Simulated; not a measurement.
Computed with DFT PBE, scalar-relativistic, plane waves, PAW. Cutoff 420 eV, Γ-centred meshes of about 0.25 Å⁻¹ or finer for metals and 0.3 Å⁻¹ for insulators (2π included), Gaussian smearing. No spin polarisation.

These are static total energies at zero pressure.

Compare these two cells of Hf₂ZrGe₂, each relaxed at this level.

A.

```yaml
crystal:
  lattice:
    - [7.20732, 0.00000, 0.00000]
    - [0.00000, 7.20732, 0.00000]
    - [0.00000, 0.00000, 3.70010]
  atoms:
    - { symbol: Zr, position: [0.00000, 0.00000, 0.00000] }
    - { symbol: Zr, position: [0.50000, 0.50000, 0.00000] }
    - { symbol: Hf, position: [0.17081, 0.67081, 0.50000] }
    - { symbol: Hf, position: [0.32919, 0.17081, 0.50000] }
    - { symbol: Hf, position: [0.82919, 0.32919, 0.50000] }
    - { symbol: Hf, position: [0.67081, 0.82919, 0.50000] }
    - { symbol: Ge, position: [0.37014, 0.87014, 0.00000] }
    - { symbol: Ge, position: [0.12986, 0.37014, 0.00000] }
    - { symbol: Ge, position: [0.62986, 0.12986, 0.00000] }
    - { symbol: Ge, position: [0.87014, 0.62986, 0.00000] }
```

B.

```yaml
crystal:
  lattice:
    - [-2.02030, 3.02629, 3.99026]
    - [2.02030, -3.02629, 3.99026]
    - [2.02030, 3.02629, -3.99026]
  atoms:
    - { symbol: Zr, position: [0.00000, 0.00000, 0.00000] }
    - { symbol: Hf, position: [0.70570, 0.20570, 0.50000] }
    - { symbol: Hf, position: [0.29430, 0.79430, 0.50000] }
    - { symbol: Ge, position: [0.29096, 0.50000, 0.79096] }
    - { symbol: Ge, position: [0.70904, 0.50000, 0.20904] }
```

Question: Which would you expect to be lower, and how large is the difference?

Answer: A is lower, by 214 meV/atom. A has space group P4/mbm (No. 127), 19.2 Å³/atom and no gap on its mesh; B has space group Immm (No. 71), 19.5 Å³/atom and no gap. Counting Ge atoms around Hf and Zr (those within 1.25 times the shortest such distance or 1.15 times the sum of covalent radii), A and B both have Hf 6, Zr 4. B holds Ge–Ge pairs (shortest 2.53 Å); in A the shortest Ge–Ge distance is 2.65 Å, near bonding range too. Both come from trial cells of a structure search, whose lowest cell (Cmmm, 19.2 Å³/atom) lies 22 meV/atom below the lower of the two.

Spin–orbit coupling, which can matter for Hf, is left out. Trial moments fell under 0.15 μB along the way in P4/mbm and Immm; another start might hold them. With atoms moved at random, A came back. B had no clear such test and can be a saddle point. Some candidate types were left out of the draw beforehand, so a known form may be missing.

Wall-clock times with 5 to 10 atoms in the input, where recorded: PBE single point (2 runs), 17 to 51 s each; PBE cell relaxation (3 runs), 62 s to 1.9 min each. They ran on one thread of AMD EPYC 9R45 (Zen 5). Launch command: `dft run input.yaml --threads 1 --pin off --max-ram 2560MiB --backend cpu --events-out ev --progress --plain --runs-dir out`. This isn't a like-for-like benchmark. The hosts were shared, so the times are rough. The program was a development build.
